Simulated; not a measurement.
LaAgGe$_{2}$: reading a single point

```
Ag La Ge
1.0
     4.06993    0.00469   -0.00944
     0.00469    4.07909   -0.01737
    -0.02336   -0.04298   10.00466
Ag La Ge
2 2 4
Direct
  0.73469 0.22970 0.00755
  0.19160 0.77434 0.96780
  0.27959 0.19418 0.76073
  0.72875 0.78672 0.22055
  0.28735 0.18504 0.32209
  0.72817 0.74504 0.68696
  0.76112 0.22921 0.50274
  0.22668 0.79672 0.47280
```

Method: r2SCAN, no spin polarisation; PAW, plane waves to 500 eV, 5×5×2 (shifted by 0.5, 0.5, 0.5 steps) mesh, fermi-dirac occupations (width 0.0115 eV), atoms fixed.

(1) Is it stable against the elements?

(2) What happens at the Fermi level?

(3) Where is the largest force?

(4) What does the stress say?

(5) Describe some of the short contacts.

Origin: a known structure type with other elements, at an estimated volume, so it need not be a known compound. Caveats: the k mesh is coarse if the cell is a metal; atoms or cell far from equilibrium; f levels without a U or exact exchange are poorly placed.

## Answers

(1) 0.18 eV an atom against the elements' usual phases (free molecules for gases, crystals otherwise, with no correction for O₂ or N₂), so at this geometry it isn't bound against them. Relaxing would lower it.

(2) It is a metal, with about 4.8 states/eV a cell as the mean within 0.25 eV of the Fermi level, mostly La d (36 %) and Ge p (33 %).

(3) The largest is on Ge5: 5.13 eV/Å, components (-1.08, 4.67, -1.82). It makes 151° with the line to a nearest neighbour, Ge8 at 2.21 Å, pointing away from it.

(4) The pressure is 15.0 GPa (compression positive), so with the atoms held at these fractions the cell would first expand; the forces are large, so a full relaxation may end otherwise. The principal stresses 8.3, 16.6, 20.1 GPa differ, so its shape would change too.

(5) Ge–Ge at 2.21 Å: least valence density 0.64 e/Å³ and ELF 0.57 there. La–Ge at 2.62 Å: least valence density 0.44 e/Å³ and ELF 0.39 there. Ag–Ag at 2.65 Å: least valence density 0.34 e/Å³ and ELF 0.20 there. These are pseudo-fields; inside the PAW spheres they differ from the all-electron ones.

Cost: the run behind this (8 atoms in its input) took 48 s of wall time on one thread (processor not recorded). The program was a development build.
